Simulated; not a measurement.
Computed with DFT PBE, scalar-relativistic, plane waves, PAW. All cells share a 420 eV cutoff and Γ-centred k meshes spaced at most about 0.3 Å⁻¹ (about 0.25 or finer for metals, 2π included). No spin polarisation in the final relaxations.

These are static total energies at zero pressure. All come from trial cells, and lower structures may exist.

Question: Which of these relaxed structures of Hf3GeRu is the lowest in energy?
A. Space group Pm-3m (No. 221), cubic, a = 4.868 Å. Hf has 2 Ge at 2.43 Å, 4 Ru at 3.44 Å and 8 Hf at 3.44 Å; around Ge lie 6 Hf at 2.43 Å; Ru is surrounded by 12 Hf at 3.44 Å.
B. Space group Pm-3m (No. 221), cubic, a = 4.945 Å. Hf is surrounded by 2 Ru at 2.47 Å, 4 Ge at 3.50 Å and 8 Hf at 3.50 Å; Ge is surrounded by 12 Hf at 3.50 Å; around Ru lie 6 Hf at 2.47 Å.
C. Space group P6_3/mmc (No. 194), hexagonal, a = 7.210 Å, c = 4.615 Å. Around Hf lie 2 Ge at 2.69 Å, 2 Ru at 2.88 Å, 2 Hf at 2.99 Å and 4 Hf at 3.35 Å; Ge is surrounded by 2 Ge at 2.31 Å and 6 Hf at 2.69 Å; Ru has 6 Hf at 2.88 Å.

Answer: C. It has space group P6_3/mmc (No. 194); the next, B, with the antiperovskite type, space group Pm-3m (No. 221), lies 167 meV/atom higher. Counting Hf or Ru atoms around Ge (for each partner element, those within 1.25 times its shortest distance or 1.15 times the sum of covalent radii, where it is the nearest in units of that sum or under 1.3; the shortest distance is added where it is long for a bond), the lowest has Ge 6 and the next has Ge 12 from 3.5 Å. The lowest holds Ge–Ge chains (shortest 2.31 Å); in the next the shortest Ge–Ge distance is 4.95 Å. Even the lowest lies +0.16 eV/atom against the elements.

Spin–orbit coupling, which can matter for Hf, is left out. Cells relaxed within their symmetry can be saddle points. Some structure types and database cells were kept out of the candidates from the start, so a known form may be missing.

Time and hardware: 3 of the runs behind this (PBE cell relaxation; inputs of 5 to 10 atoms) took 75 s to 6.7 min of wall time each, on one thread of Intel Xeon at 2.7 GHz. Launch command: `dft run input.yaml --threads 1 --pin off --max-ram 2560MiB --backend cpu --events-out ev --progress --plain --runs-dir out`. The hosts were shared, so the times are rough. The program was a development build.
